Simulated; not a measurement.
An input:

```yaml
crystal:
  lattice:
    - [2.6387479703, 0.0, 0.0]
    - [-1.3193739851, 2.2852227764, 0.0]
    - [0.0, 0.0, 4.7119523527]
  atoms:
    - { symbol: V, position: [0.3333333333, 0.6666666667, 0.25] }
    - { symbol: V, position: [0.6666666667, 0.3333333333, 0.75] }
hamiltonian:
  xc: rpbe
  pseudopotentials:
    kind: paw
    paw:
      V: "pseudopotentials/V.paw"
basis:
  ecutwfc: 420
  fft_grid_basis: typed
kpoints:
  mp_grid: { grid: [15, 15, 8], shift: [0, 0, 0] }
magnetization:
  spin_polarized: false
scf:
  occupations: { method: fermi_dirac, width: 0.1 }
  lower_state_search: "off"
output:
  stress: true
```

Output

```
Engine: dft, aarch64-unknown-linux-gnu
Pseudopotentials: kind: paw
Pseudopotential: V, paw, valence charge 13, recommended cutoff 420 eV (normal) 
Functional definition: RPBE
  parameter kappa = 0.804
  parameter beta = 0.06672455060314922
  exchange = rpbe_x(kappa = kappa, mu = beta*pi^2/3)
  correlation = pbe_c(beta = beta)
Crystal: 2 atoms, lattice volume = 28.414 Å³
Basis set: ecut = 420 eV, 561 PW (Γ)
Bands: 17, of which v1, the nominal top of the filled ones, is band 13 counted from 1 (12 counted from 0)
Symmetry: 24 space group operations
Space group: P63/mmc (ITA 194), of the structure as read, at distance tolerance 3.1e-5 Å
k-points: 135 of 1800
Non-local potential: V, projectors of the file, l = 0: 3, l = 1: 2, l = 2: 3, l = 3: 1
PAW form: soft (Blöchl's): semilocal exchange-correlation on the pseudo side does not see the compensation charge
PAW frozen core: V, regenerated for the run's functional, and the local potential with it (the file was generated under x = pbe(κ = 0.804, μ = 0.2195149727645171), c = pbe(β = 0.06672455060314922))
PAW one-centre angular grid: V, 590 points (default); XC on 64 Gauss nodes
Initial density: superposition of atomic densities (neutral atoms: chi_scale 0, normalization atom), corrected by the library's trained network
Initial wavefunctions: pseudopotential atomic-orbital guess
Functional: x = rpbe, c = pbe(β = 0.06672455060314922)
SCF iter   1: F=—  HF=-5833.219147 eV  |F-HF|=—  |Δ(HF+E_count)|=         —  Δρ=5.84e-3  dr2=6.21e-3  ethr=1.77e-3  ⟨swp⟩=3.7  Hψ=8356  notcnv=0
SCF iter   2: F=—  HF=-5833.218224 eV  |F-HF|=—  |Δ(HF+E_count)|=   9.24e-4  Δρ=2.68e-3  dr2=1.35e-3  ethr=2.39e-5  ⟨swp⟩=1.1  Hψ=3388  notcnv=0
SCF iter   3: F=—  HF=-5833.218012 eV  |F-HF|=—  |Δ(HF+E_count)|=   2.12e-4  Δρ=4.25e-4  dr2=1.98e-5  ethr=5.20e-6  ⟨swp⟩=2.0  Hψ=2916  notcnv=0
SCF iter   4: F=—  HF=-5833.218007 eV  |F-HF|=—  |Δ(HF+E_count)|=   5.30e-6  Δρ=6.97e-5  dr2=6.71e-7  ethr=7.63e-8  ⟨swp⟩=2.5  Hψ=3818  notcnv=0
SCF iter   5: F=—  HF=-5833.218008 eV  |F-HF|=—  |Δ(HF+E_count)|=   6.75e-7  Δρ=3.47e-5  dr2=2.32e-7  ethr=2.58e-9  ⟨swp⟩=2.0  Hψ=4090  notcnv=0
SCF iter   6: F=-5833.218008 eV  HF=-5833.218008 eV  |F-HF|=9.87e-9  |Δ(HF+E_count)|=   3.45e-8  Δρ=7.92e-6  dr2=1.30e-8  ethr=3.85e-10  ⟨swp⟩=3.5  Hψ=6655  notcnv=0
SCF 1 converged in 6 iterations: F = -5833.218008 eV  dr2 = 1.30e-8
SCF converged after 6 iterations
Free energy (F): -5833.218008 eV
Harris-Foulkes:  -5833.218008 eV  (|F-HF|=9.87e-9)
Internal energy: -5833.096643 eV  (E = F + TS)
E sigma→0 (E₀):  -5833.157325 eV
Entropy (-TS):   -0.121364 eV (-60.682 meV/atom)
Fermi energy:    15.993204 eV
--- Per-component energies (eV) ---
  E_band       = -312.182441
  E_kinetic    = 670.710779
  E_local      = -1869.565397  (includes V_loc(G=0)·N_el)
  E_nonlocal   = -93.053943
  E_hartree    = 851.775357
  E_xc         = -260.521600
  E_vxc        = -329.609202  (∫ρ·V_xc dr)
  E_paw        = -2233.841576  (= ΣΔE_a)
  E_vpaw       = -394.209228  (= ΣTr[D̂ρ^β])
  E_aug_tail   = 0.000525  (compensation charges beyond the density's cutoff)
  E_ewald      = -2898.497086
  E_core_change = -0.103703  (= ΣΔE_core)
  E_smearing   = -0.121364  (= −TS)
  E_closure    = 0.000000  (closes the sum)
  Σ components = -5833.218008   (vs F -5833.218008, Δ=0.00e0)
--- Stress (GPa, compression-positive) ---
        0.016293       0.000000       0.000000
       -0.000000       0.016293       0.000000
        0.000000       0.000000       0.041100
  P = ⅓ Tr σ = 0.0246 GPa (0.246 kbar)
```

The RPBE equation of state behind this (2 atoms in its input) took 1.6 s of wall time on 2 threads of Arm Neoverse V1. The host was shared, and the program was a development build.
